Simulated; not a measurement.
## What DFT gives for LiP

```xyz
12
Lattice="-0.0362 3.4171 0.0080 7.0105 -1.7843 0.0202 1.6205 -0.0376 -8.4065" Properties=species:S:1:pos:R:3 pbc="T T T"
Li    2.5085    0.0385   -7.6100
Li    6.1344    1.6544   -0.7536
Li    2.6911    1.6463   -4.8514
Li    5.8885   -0.0441   -3.5597
Li    4.6284    1.5279   -5.9337
Li    4.0070    0.0395   -2.3614
P     2.6250    1.7368   -2.6240
P     5.9061   -0.0736   -5.8761
P     3.7148    1.7321   -8.0211
P     4.8113   -0.0332   -0.3995
P     1.6016   -0.0541   -5.5991
P     7.0363    1.6124   -2.7461
```

Level: r2SCAN, no spin polarisation; 500 eV; 6×3×2 (shifted by 0, 0, 0.5 steps) mesh; fermi-dirac occupations (width 0.1 eV); the program, fixed geometry.

Is the cell too large or too small?

The pressure is 6.1 GPa (compression positive), so with the atoms held at these fractions the cell would first expand; the forces are large, so a full relaxation may end otherwise. The principal stresses 1.6, 6.6, 10.2 GPa differ, so its shape would change too.

What is the formation energy?

0.78 eV an atom against the elements' usual phases (free molecules for gases, crystals otherwise, with no correction for O₂ or N₂), so at this geometry it isn't bound against them. Relaxing would lower it.

Metal or insulator?

It is a metal, with about 8.6 states/eV a cell as the mean within 0.25 eV of the Fermi level, mostly P p (91 %).

Where is the largest force?

The largest is on P8: 3.60 eV/Å, components (3.08, -0.80, -1.68). It makes 134° with the line to a nearest neighbour, Li5 at 2.05 Å.

Origin: a known structure type with other elements, at an estimated volume, so it need not be a known compound. Caveats: many states at the Fermi level without spin polarisation, so a magnetic state may lie lower; the k mesh is coarse if the cell is a metal; atoms or cell far from equilibrium.

Cost: the run behind this (12 atoms in its input) took 44 s of wall time on one thread (processor not recorded). The program was a development build.
